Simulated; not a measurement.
Relaxed sheet of SiTeS (a trial structure of the 1T type), cell area A = 10.539 Å²:

```xyz
3
Lattice="3.4885 0.0000 0.0000 -1.7442 3.0211 0.0000 0.0000 0.0000 32.0000" Properties=species:S:1:pos:R:3 pbc="T T F"
Si    0.0000    0.0000   16.1762
S     0.0000    2.0141   17.4202
Te    1.7442    1.0070   14.4036
```

Computed with an electronic-structure code, DFT PBE+D3(BJ), scalar-relativistic, plane waves, PAW. Settings: cutoff 420 eV, Γ-centred mesh 15×15×1 on the computed 3-atom cell, Gaussian smearing of 0.10 eV; no spin polarisation. No periodic images along c.

Under biaxial strain, atoms relaxed, stress positive in compression; ΔE is the free energy at this smearing, of which the stress is the derivative:

```csv
strain (%),σxx (N/m),σyy (N/m),ΔE (meV/cell),thickness (Å)
-2,2.494,2.494,31.38,3.057
+2,-2.043,-2.043,28.32,2.980
```

Task: Which in-plane elastic constants follow from the stresses?

Result: With εxx = εyy = ε the tension along x is (C11 + C12)ε. The central difference gives C11 + C12 = (2.494 − (-2.043))/0.04 = 113.4 N/m and C22 + C12 = 113.4 N/m. The layer modulus for a change of area, (C11 + C22 + 2C12)/4, is 56.7 N/m.

Task: Do the energies agree?

Result: The second difference [ΔE(−ε) + ΔE(+ε)]/(A·ε²) = (31.38 + 28.32) meV/(10.539 Å² × 0.0004) × 16.02 N/m per eV/Å² = 226.9 N/m should equal C11 + C22 + 2C12 = 226.9 N/m; they differ by 0.0 %, so the two routes agree. The stress in compression and in tension differ in size because of the third-order constants.

Task: The unstrained thickness between the outer atoms is 3.017 Å. How does it respond?

Result: d ln t/dε = (2.980 − 3.057)/(3.017 × 0.04) = -0.64: the sheet thins as it is stretched, as its bonds turn towards the plane.

Wall times with 3 atoms in the input, where recorded: PBE+D3(BJ) relaxation (5 runs), 60 s to 1.8 min each; PBE+D3(BJ) cell relaxation, 1.8 min. They ran on one thread (processor not recorded). The times give a sense of scale, and aren't a controlled comparison. The program was a development build.
